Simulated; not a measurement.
Structure: YOF, PbFCl type, at its r2SCAN minimum. The symmetry is P4/nmm (No. 129, tetragonal); conventional cell a = 3.866 Å, c = 5.495 Å, 13.69 Å³ an atom. O is surrounded by 4 Y at 2.22 Å; Y is surrounded by 1 F at 2.21 Å and 4 O at 2.22 Å; F is surrounded by 1 Y at 2.21 Å.

```
CELL_PARAMETERS angstrom
3.86598 0.00000 0.00000
0.00000 3.86598 0.00000
0.00000 0.00000 5.49522
ATOMIC_POSITIONS crystal
O 0.50000 0.50000 0.00000
O 0.00000 0.00000 0.00000
Y 0.50000 0.00000 0.80292
Y 0.00000 0.50000 0.19708
F 0.50000 0.00000 0.40117
F 0.00000 0.50000 0.59883
```

5 runs of a plane-wave code on this cell differ in the functional (and in the settings that go with it). Levels are in eV from each run's valence top; v1 is the last filled band, c1 the first empty one.

Run A, mean stress +4.7 GPa (compression positive):
```
point     v4     v3     v2     v1     c1     c2
    Γ  -2.50  -2.36  -0.27  -0.27  14.42  16.09
    X  -2.03  -2.03  -1.18  -1.18  15.86  15.86
    M  -0.63  -0.63  -0.61  -0.61  16.78  16.78
    Z  -2.40  -2.35  -0.18  -0.18  15.93  16.77
```

Run B, mean stress -6.4 GPa (compression positive):
```
point     v4     v3     v2     v1    c1    c2
    Γ  -2.05  -1.88  -0.26  -0.26  4.60  5.66
    X  -1.72  -1.72  -0.91  -0.91  5.63  5.63
    M  -0.55  -0.55  -0.41  -0.41  6.02  6.02
    Z  -1.98  -1.73  -0.12  -0.12  5.83  6.08
```

Run C, mean stress 0.0 GPa (compression positive):
```
point     v4     v3     v2     v1    c1    c2
    Γ  -2.05  -1.94  -0.25  -0.25  5.46  6.39
    X  -1.72  -1.72  -0.90  -0.90  6.35  6.35
    M  -0.55  -0.55  -0.45  -0.45  6.74  6.74
    Z  -2.09  -1.74  -0.12  -0.12  6.56  6.89
```

Run D, mean stress -0.8 GPa (compression positive):
```
point     v4     v3     v2     v1    c1    c2
    Γ  -2.18  -2.13  -0.26  -0.26  7.60  8.77
    X  -1.85  -1.85  -1.00  -1.00  8.68  8.68
    M  -0.57  -0.57  -0.51  -0.51  9.13  9.13
    Z  -2.24  -1.94  -0.14  -0.14  8.95  9.12
```

Run E, mean stress +2.7 GPa (compression positive):
```
point     v4     v3     v2     v1    c1    c2
    Γ  -2.02  -1.86  -0.25  -0.25  4.93  5.79
    X  -1.70  -1.70  -0.88  -0.88  5.84  5.84
    M  -0.55  -0.55  -0.41  -0.41  6.15  6.15
    Z  -1.96  -1.68  -0.12  -0.12  5.94  6.40
```

**Question.** Match the runs to LDA, PBE, r2SCAN, DDH-PBE0, Hartree-Fock.

**Answer.** A is Hartree-Fock, B is LDA, C is r2SCAN, D is DDH-PBE0, E is PBE. In order of the gap: LDA 4.60, PBE 4.93, r2SCAN 5.46, DDH-PBE0 7.60, Hartree-Fock 14.42 eV. The stress vanishes for r2SCAN, which relaxed the cell.

Note: simulated data, non-magnetic, for a generated structure that need not be the stable one.

The stress of a hybrid is loosely converged in these runs.

The meshes of the hybrids are coarse, so their gaps aren't converged to the digits shown.

Timing: 8 timed runs behind this (inputs of 6 atoms) needed 2.3 s to 2.9 min of wall time each (median 25 s), on 2 threads of AMD EPYC 7R13 (Zen 3), plus one NVIDIA H100 GPU for 3 of the runs. Of these: LDA single point, 2.3 s on 2 threads; PBE band structure, 3.6 s on 2 threads; r2SCAN single point, 5.4 s on 2 threads; PBE relaxation, 18 s on 2 threads; r2SCAN relaxation, 32 s on 2 threads. The times give a sense of scale, and aren't a controlled comparison. The hosts were shared, and the program was a development build.
